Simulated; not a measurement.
## Stability of a relaxed cell of CaHCl

Atoms and cell were relaxed at zero pressure (1.0 % in volume from the start). The relaxed cell:

```xyz
6
Lattice="3.7453 0.0000 0.0000 0.0000 3.7453 0.0000 0.0000 0.0000 7.7240" Properties=species:S:1:pos:R:3 pbc="T T T"
Ca    0.0000    1.8727    1.3353
Ca    1.8727    0.0000    6.3887
H     0.0000    0.0000    0.0000
H     1.8727    1.8727    0.0000
Cl    0.0000    1.8727    5.2227
Cl    1.8727    0.0000    2.5013
```

Space group P4/nmm (No. 129); conventional cell a = 3.745 Å, b = 3.745 Å, c = 7.724 Å, α = 90.00°, β = 90.00°, γ = 90.00°.

Method: PBE, PAW datasets, plane waves to 420 eV, 8×8×4 Γ-centred mesh, cold occupations of width 0.041 eV. Spin: none; no U, no spin-orbit coupling.

Problem. Where does it lie against the elements?

Solution. -1.526 eV an atom at 0 K against the elements' lowest computed crystals and the free molecules of gases, with no empirical correction.

Problem. Is it stable against splitting into other phases?

Solution. Among the phases that we computed and relaxed alike, the lowest mixture with other formulas is 42 % CaCl$_{2}$ + 58 % Ca7H12Cl2 (shares of atoms). The cell lies 14 meV an atom below it, too near to call.

The start was: a known structure type with other elements put in, at an estimated volume. An invented cell need not be a known compound.

Caveats: differences under 20 meV an atom lie within the error of meshes and cutoff; the relaxation keeps the start's symmetry, so a distorted cell may lie lower; zero-point energy is left out, some tens of meV an atom in hydrides, and rivals outside our set may lie lower; no dispersion correction, which matters between weakly bound layers.

Time and hardware: the run behind this (6 atoms in its input) took 60 s of wall time on 2 threads of Arm Neoverse N1, with a peak memory of 0.42 GiB. The command was `dft run input.yaml --threads 2 --pin off --max-ram 2560MiB --backend cpu --events-out ev --progress --plain --runs-dir out`. The host was shared, and the program was a development build.
